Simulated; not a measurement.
Polymorphs of V2SiS3

These are results of DFT PBE, scalar-relativistic, plane waves, PAW, not measurements. Settings: cutoff 420 eV, Γ-centred meshes spaced at most about 0.3 Å⁻¹, and about 0.25 Å⁻¹ or finer for metals (2π included), Gaussian smearing. Spin is collinear in cells that carry moments; the others ran without spin or lost their moments.

Energies over the elements count from the elements' standard structures at the same level, with no fitted energy shifts.

These are static total energies at zero pressure. Only the structures computed here compete, so a lower one can exist. The k mesh leaves some 4 meV/atom of noise in the energy of each metallic cell. No Hubbard U is applied to the 3d shell of V. The reference form of S is held partly by dispersion forces, which this level lacks. The magnetic state reached may not be the lowest.

Invented guesses were relaxed alike, and ends that match in structure, energy and magnetic state were merged. ΔE counts from the first row. Coordination counts S atoms around Si and V (those within 1.25 times the shortest such distance or 1.15 times the sum of covalent radii; a plus sign parts nearer from farther groups; the shortest distance is added where it is long for a bond).

| # | reached from | type and space group | atoms | Å³/atom | coordination | ΔE (meV/atom) | gap on mesh (eV) | moments |
| --- | --- | --- | --- | --- | --- | --- | --- | --- |
| 1 | a relaxed cell, shaken at random and relaxed again | P4/nmm (No. 129) | 12 | 16.1 | V 4, Si 5 | 0 | 0.00 | none |
| 2 | random cell | P4/mmm (No. 123) | 6 | 15.7 | V 4, Si 4+2 | 3 | 0.00 | none |
| 3 | V/Si ordered on a cell of MoOs | P-62m (No. 189) | 6 | 14.5 | V 6, Si 6 | 29 | 0.00 | parallel, 0.7 μB |
| 4 | random cell | P4mm (No. 99) | 6 | 16.3 | V 4, Si 4 from 2.7 Å | 77 | 0.00 | none |
| 5 | Al3Ni2Pt type (P4/mmm) | P4/mmm (No. 123) | 6 | 13.9 | V 8, Si 8 from 2.9 Å | 120 | 0.00 | none |

The first two are tied within the noise. The first: Space group P4/nmm (No. 129), tetragonal, a = 4.653 Å, c = 8.933 Å. Around V lie 1 V at 1.95 Å and 4 S at 2.45 Å; Si has 5 S at 2.35–2.36 Å; S on a site of symmetry -4m2 has 4 Si at 2.36 Å; S on a site of symmetry 4mm is surrounded by 1 Si at 2.35 Å and 4 V at 2.45 Å; S on a second site of symmetry 4mm has 4 V at 2.45 Å. Its energy over the elements is −0.42 eV/atom. A negative formation energy is needed for stability but isn't enough: competing phases decide. An observed structure of this formula, if there is one, may be missing.

```cif
data_structure
_symmetry_space_group_name_H-M 'P4/nmm:1'
_symmetry_Int_Tables_number 129
_cell_length_a 4.6533
_cell_length_b 4.6533
_cell_length_c 8.9332
_cell_angle_alpha 90.000
_cell_angle_beta 90.000
_cell_angle_gamma 90.000
_cell_volume 193.43
loop_
_atom_site_label
_atom_site_type_symbol
_atom_site_symmetry_multiplicity
_atom_site_Wyckoff_symbol
_atom_site_fract_x
_atom_site_fract_y
_atom_site_fract_z
_atom_site_occupancy
V1 V 4 f 0.50000 0.50000 0.89091 1
Si1 Si 2 c 0.50000 0.00000 0.45776 1
S1 S 2 b 0.50000 0.50000 0.50000 1
S2 S 2 c 0.50000 0.00000 0.19450 1
S3 S 2 c 0.00000 0.50000 0.19592 1
```

The second: Space group P4/mmm (No. 123), tetragonal, a = 3.318 Å, c = 8.565 Å. V is surrounded by 1 V at 1.95 Å and 4 S at 2.46 Å; Si is surrounded by 4 S at 2.35 Å and 2 S at 2.57 Å; S on a site of symmetry 4/mmm has 4 Si at 2.35 Å; S on a site of symmetry 4mm is surrounded by 4 V at 2.46 Å and 1 Si at 2.57 Å. Counting S atoms around Si and V, the first has V 4, Si 5 and the second has V 4, Si 4+2. Cells relaxed within their symmetry can be saddle points.

```
CELL_PARAMETERS angstrom
3.31798 0.00000 0.00000
0.00000 3.31798 0.00000
0.00000 0.00000 8.56474
ATOMIC_POSITIONS crystal
V 0.00000 0.00000 0.88623
V 0.00000 0.00000 0.11377
Si 0.50000 0.50000 0.50000
S 0.00000 0.00000 0.50000
S 0.50000 0.50000 0.20042
S 0.50000 0.50000 0.79958
```

Some structure types and database cells were kept out of the candidates from the start, so a known form may be missing.
